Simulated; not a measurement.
# KAlH₄: 41K NMR of the central transition

Cell: a COD entry (perhaps calculated rather than measured) whose atoms were relaxed with PBE, the cell held.

Space group Pnma (No. 62); a = 9.0090, b = 5.7670, c = 7.3990 Å.

```csv
site,Wyckoff,site symmetry,x,y,z
K,4c,.m.,0.1784,0.2500,0.1611
Al,4c,.m.,0.5658,0.2500,0.8203
H9,8d,1,0.4203,0.9793,0.3099
H17,4c,.m.,0.7038,0.2500,0.9633
H21,4c,.m.,0.4043,0.2500,0.9201
```

One atom of each set is listed.

The numbers come from a DFT calculation (r2SCAN, plane waves and PAW, scalar-relativistic, 500 eV cutoff, Γ-centred 3×5×4 k-points, Fermi–Dirac smearing 0.02 eV).

41K has I = 3/2 and Q = 73.40 mb (Pyykkö 2018); at 21.1 T its Larmor frequency is ν₀ = 23.0 MHz. Only the quadrupole interaction is simulated: positions count from each site's isotropic chemical shift, and J coupling is left out, as are shift anisotropy and dipolar coupling, which fast spinning averages.

(1) Simulate the second-order pattern (fast magic-angle spinning, Gaussian broadening 0.2 kHz) of site K (10 H at 2.71–3.21 Å).

Results:

(1) The calculation gives C_Q = 1.11 MHz and η = 0.79, so ν_Q = 0.553 MHz and the centre of gravity lies at -69.6 ppm (-1.60 kHz).

```json
{"offset (kHz)": "-3.876", "height": "0"}
{"offset (kHz)": "-3.771", "height": "1"}
{"offset (kHz)": "-3.666", "height": "4"}
{"offset (kHz)": "-3.561", "height": "8"}
{"offset (kHz)": "-3.456", "height": "10"}
{"offset (kHz)": "-3.351", "height": "14"}
{"offset (kHz)": "-3.246", "height": "19"}
{"offset (kHz)": "-3.142", "height": "21"}
{"offset (kHz)": "-3.037", "height": "22"}
{"offset (kHz)": "-2.932", "height": "23"}
{"offset (kHz)": "-2.827", "height": "24"}
{"offset (kHz)": "-2.722", "height": "25"}
{"offset (kHz)": "-2.617", "height": "27"}
{"offset (kHz)": "-2.512", "height": "28"}
{"offset (kHz)": "-2.407", "height": "30"}
{"offset (kHz)": "-2.302", "height": "32"}
{"offset (kHz)": "-2.197", "height": "37"}
{"offset (kHz)": "-2.093", "height": "51"}
{"offset (kHz)": "-1.988", "height": "81"}
{"offset (kHz)": "-1.883", "height": "100"}
{"offset (kHz)": "-1.778", "height": "94"}
{"offset (kHz)": "-1.673", "height": "89"}
{"offset (kHz)": "-1.568", "height": "92"}
{"offset (kHz)": "-1.463", "height": "87"}
{"offset (kHz)": "-1.358", "height": "73"}
{"offset (kHz)": "-1.253", "height": "62"}
{"offset (kHz)": "-1.148", "height": "55"}
{"offset (kHz)": "-1.044", "height": "50"}
{"offset (kHz)": "-0.939", "height": "47"}
{"offset (kHz)": "-0.834", "height": "44"}
{"offset (kHz)": "-0.729", "height": "41"}
{"offset (kHz)": "-0.624", "height": "39"}
{"offset (kHz)": "-0.519", "height": "37"}
{"offset (kHz)": "-0.414", "height": "35"}
{"offset (kHz)": "-0.309", "height": "34"}
{"offset (kHz)": "-0.204", "height": "32"}
{"offset (kHz)": "-0.099", "height": "26"}
{"offset (kHz)": "0.005", "height": "12"}
{"offset (kHz)": "0.110", "height": "2"}
{"offset (kHz)": "0.215", "height": "0"}
```

Hardware: 1 thread of Arm Neoverse V1 (aarch64; 8 cores open to the job, memory cap 2.5 GiB, no GPU), a shared host with a load of 0.8 a core. Wall time 83 s, CPU time 84 s, peak memory 1.4 GiB.
